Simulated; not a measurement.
# HgF2: the cell at several levels of theory

An exercise on one series of results from a longer session: the logs are not shown, and one member is left open.

The runs shown are made with an electronic-structure code. PAW datasets, plane waves, zero pressure. These are computed values for a spin-unpolarised cell that may be hypothetical; none is a measurement.

## The cell

In-plane lattice: a = 2.326 Å, b = 2.326 Å, γ = 120.0°; thickness between the outer nuclei 2.27 Å. Near Hg stand 6 F at 1.76 Å; near F stand 3 Hg at 1.76 Å.

The structure in full:

```
Hg F
1.0
     2.32617    0.00000    0.00000
    -1.16308    2.01452    0.00000
     0.00000    0.00000   18.00000
Hg F
1 2
Direct
  0.33333 0.66667 0.50000
  0.66667 0.33333 0.56309
  0.66667 0.33333 0.43691
```
Two periodic directions, a and b.

The first run:

Contents of input.yaml:

```yaml
crystal:
  lattice:
    - [2.32616502, 0.0, 0.0]
    - [-1.16308251, 2.0145180007, 0.0]
    - [0.0, 0.0, 18.0]
  atoms:
    - { symbol: Hg, position: [0.3333333333, 0.6666666667, 0.5] }
    - { symbol: F, position: [0.6666666667, 0.3333333333, 0.56308934] }
    - { symbol: F, position: [0.6666666667, 0.3333333333, 0.43691066] }
  periodic: [true, true, false]
kpoints:
  mp_grid: { grid: [12, 12, 1] }
hamiltonian:
  xc: pbe
scf:
  occupations: { method: fermi_dirac, width: 0.02 }
relax:
  f_tol: 0.005
  cell: {}
```

Among the steps run: Relaxing with PBE; Relaxation with r2SCAN; PBEsol: cell and atoms; Relaxation with LDA; HSE06: cell and atoms.

One of the session's tables, all rows but one given; the rest of the session is left out.

```
 level  a (Å)  area (Å²/atom)
   PBE  3.433           3.402
r2SCAN      ?               ?
PBEsol  3.355           3.249
   LDA  3.300           3.144
 HSE06  3.402           3.342
```

Q: Estimate the row for r2SCAN from the others.

The run gave: a (Å): 3.373; area (Å²/atom): 3.285. In the column «a (Å)» it lies between PBEsol (3.355) and HSE06 (3.402).

In words: From the start to the first minimum the area moved by +117.8 %. The area runs from LDA (least) to PBE (most), a spread of 8.2 %, or 4.0 % in length if all axes shared it alike. The meshes differ: PBE 12×12×1, r2SCAN 12×12×1, PBEsol 12×12×1, LDA 12×12×1, HSE06 6×6×1.

Limits of these values: Warnings in the runs' records: band table not solved further, slab cell height set, xc potential rough in thin density.

Wall times with 3 atoms in the input: LDA relaxation, 5.5 s; PBEsol relaxation, 6.5 s; r2SCAN relaxation, 9.4 s; HSE06 relaxation, 81 s; PBE relaxation, 91 s. They ran on one NVIDIA H100 GPU, with 2 threads of AMD EPYC 7R13 (Zen 3). Each time covers all that its run computed. The hosts were shared, and the program was a development build.
